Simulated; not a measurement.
Method: DFT PBE, scalar-relativistic, plane waves, PAW. All cells share a 420 eV cutoff and Γ-centred k meshes spaced at most about 0.3 Å⁻¹ (2π included). No spin polarisation.

All energies are static (0 K, no zero-point motion).

Two forms of Sc2NF3 were relaxed alike.

1.

```yaml
crystal:
  lattice:
    - [-1.91343, 2.03698, 5.79702]
    - [1.91343, -2.03698, 5.79702]
    - [1.91343, 2.03698, -5.79702]
  atoms:
    - { symbol: Sc, position: [0.26908, 0.76907, 0.50000] }
    - { symbol: Sc, position: [0.02622, 0.02622, 0.00000] }
    - { symbol: N, position: [0.19373, 0.19373, 0.00000] }
    - { symbol: F, position: [0.81383, 0.81383, 0.00000] }
    - { symbol: F, position: [0.46177, 0.96177, 0.50000] }
    - { symbol: F, position: [0.98537, 0.48537, 0.50000] }
```

2.

```yaml
crystal:
  lattice:
    - [5.40540, 0.00000, 0.00000]
    - [0.00000, 5.42367, 0.00000]
    - [-2.68391, 0.00000, 5.65485]
  atoms:
    - { symbol: Sc, position: [0.07319, 0.42946, 0.67111] }
    - { symbol: Sc, position: [0.92681, 0.92946, 0.32889] }
    - { symbol: Sc, position: [0.59700, 0.98760, 0.67092] }
    - { symbol: Sc, position: [0.40300, 0.48760, 0.32908] }
    - { symbol: N, position: [0.75529, 0.70854, 0.51061] }
    - { symbol: N, position: [0.24471, 0.20855, 0.48939] }
    - { symbol: F, position: [0.92845, 0.20881, 0.85949] }
    - { symbol: F, position: [0.07155, 0.70881, 0.14051] }
    - { symbol: F, position: [0.39099, 0.45690, 0.99967] }
    - { symbol: F, position: [0.60901, 0.95690, 0.00033] }
    - { symbol: F, position: [0.70776, 0.20868, 0.41481] }
    - { symbol: F, position: [0.29224, 0.70868, 0.58519] }
```

**Question.** Which is lower in energy, and by how much?

**Answer.** Cell 2 is lower, by 83 meV/atom. Cell 1 has space group Imm2 (No. 44), 15.1 Å³/atom and a gap of 3.03 eV on its mesh; cell 2 has space group P2_1 (No. 4), 13.8 Å³/atom and a gap of 3.03 eV. Counting F or N atoms around Sc (for each partner element, those within 1.25 times its shortest distance or 1.15 times the sum of covalent radii, where it is the nearest in units of that sum or under 1.3; a plus sign parts groups by distance over the sum of covalent radii; a slash parts the counts of unlike sites), cell 1 has Sc 5/5+1 and cell 2 has Sc 6. The denser one is the lower, and pressure would at first widen the difference. Both come from invented guesses.

Kohn–Sham gaps at this level usually fall short of measured ones. Cells relaxed within their symmetry can be saddle points.
